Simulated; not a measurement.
A plane-wave DFT run (scalar-relativistic PAW potentials unless the input names others): input and command.

```yaml
crystal:
  lattice:
    - [-1.5578942084, 1.5578942084, 4.4398751456]
    - [1.5578942084, -1.5578942084, 4.4398751456]
    - [1.5578942084, 1.5578942084, -4.4398751456]
  atoms:
    - { symbol: Mg, position: [0.0, 0.0, 0.0] }
    - { symbol: Cu, position: [0.6810681, 0.6810681, 0.0] }
    - { symbol: Cu, position: [0.3189319, 0.3189319, 0.0] }
basis:
  ecutwfc: 420
kpoints:
  mp_grid: { grid: [20, 20, 20] }
hamiltonian:
  xc: scan0x
scf:
  occupations: { method: gaussian, width: 0.1 }
  max_iter: 60
output:
  forces: true
  eigenvalues: true
  stress: true
```

```bash
dft run input.yaml --threads 1 --pin off --max-ram 2560MiB --backend cpu --events-out ev --progress --plain --runs-dir out
```

Problem. What will the program do with this input?

Solution. The program refuses it, because of an unknown functional (hamiltonian.xc: "pbe" → "scan0x"). With the sound run's settings it is accepted.

Abridged log:
```
Error: YAML parse error: error: line 15 column 7: hamiltonian.xc: unknown variant `scan0x`, expected one of `lda`, `lda-pw`, `pw92`, `pbe`, `pbesol`, `rpbe`, `revpbe`, `blyp`, `pbe0`, `revpbe0`, `b3lyp`, `b3lyp5`, `hse06`, `wpbeh`, `hiss`, `lc_wpbe`, `cam_b3lyp`, `hf`, `r2scan`, `r2scanh`, `r2scan0`, `r2scan50`
  --> <input>:15:7
   |
13 |   mp_grid: { grid: [20, 20, 20] }
14 | hamiltonian:
15 |   xc: scan0x
   |       ^ hamiltonian.xc: unknown variant `scan0x`, expected one of `lda`, `lda-pw`, `pw92`, `pbe`, `pbesol`, `rpbe`, `revpbe`, `blyp`, `pbe0`, `revpbe0`, `b3lyp`, `b3lyp5`, `hse06`, `wpbeh`, `hiss`, `lc_wpbe`, `cam_b3lyp`, `hf`, `r2scan`, `r2scanh`, `r2scan0`, `r2scan50`
16 | scf:
17 |   occupations: { method: gaussian, width: 0.1 }
   |
```